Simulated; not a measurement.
**ZrBi in the NiAs-type structure**

Computed with an electronic-structure code (plane waves, PAW, 420 eV cutoff): PBEsol, scalar-relativistic, no spin polarisation, 8×8×6 k-mesh, Gaussian smearing of 0.05 eV. The datasets are the program's generated set soft_2.

```yaml
crystal:
  lattice:
    - [4.24653, 0.00000, 0.00000]
    - [-2.12327, 3.67761, 0.00000]
    - [0.00000, 0.00000, 6.77509]
  atoms:
    - { symbol: Zr, position: [0.00000, 0.00000, 0.00000] }
    - { symbol: Zr, position: [0.00000, 0.00000, 0.50000] }
    - { symbol: Bi, position: [0.33333, 0.66667, 0.25000] }
    - { symbol: Bi, position: [0.66667, 0.33333, 0.75000] }
```

This is a trial structure; measured cells of the compound in the Crystallography Open Database are in space group Cmcm.

Cell and atoms are those of this level's equilibrium.

The cell has space group P6_3/mmc (read at 0.01 Å). In it the stress is 0.00, 0.00, 0.01, 0.00, 0.00, 0.00 GPa and the largest force component 0.000 eV/Å. Each change below starts from this cell, without further relaxation. Stress is in GPa, positive in compression, in the order xx, yy, zz, yz, xz, xy; energies are counted from the cell above and are free energies with the smearing's entropy, which match forces and stress in a metal.

Problem. What happens when atom 1 (Zr) is moved by 0.05 Å along x?

Solution. The energy changes by 10.0 meV per cell, and the force on it along the shift is -0.399 eV/Å (−F/u = 7.98 eV/Å²). Stress: 0.04, 0.02, 0.08, -0.04, 0.00, 0.00.
```
atom  Fx (eV/Å)      Fy      Fz
 Zr1     -0.399   0.000   0.000
 Zr2      0.053   0.000   0.000
 Bi3      0.173  -0.009   0.008
 Bi4      0.173   0.009  -0.008
```
In a harmonic crystal the energy would rise by −½F·u = ½ × 7.98 × 0.05² eV = 10.0 meV, which matches.

Problem. What stress follows from an engineering strain of -2 % in zz, atoms carried along?

Solution. 1.66, 1.66, 2.98, 0.00, 0.00, 0.00 GPa; the energy changes by 19.4 meV per cell.
The change of the stress over the strain gives a clamped-atom stiffness of about 149 GPa for this component, a secant value that lies under the elastic constant in tension and over it in compression, by several per cent for each per cent of strain.
In a harmonic crystal the energy would rise by V(½Cε² − σ₀ε), with σ₀ the stress of the unstrained cell, = 19.8 meV, which matches.

Scalar-relativistic only: spin–orbit splittings of the heavy atoms' levels are missing.

Timing: 3 timed runs behind this (PBEsol single point; inputs of 4 atoms) took 4.1 to 23 s of wall time each, on 4 threads of Arm Neoverse N1. Launch command: `dft run input.yaml --threads 4 --pin off --max-ram 4096MiB --backend cpu --events-out ev --progress --plain --runs-dir out`. The hosts were shared with other jobs. The program was a development build.
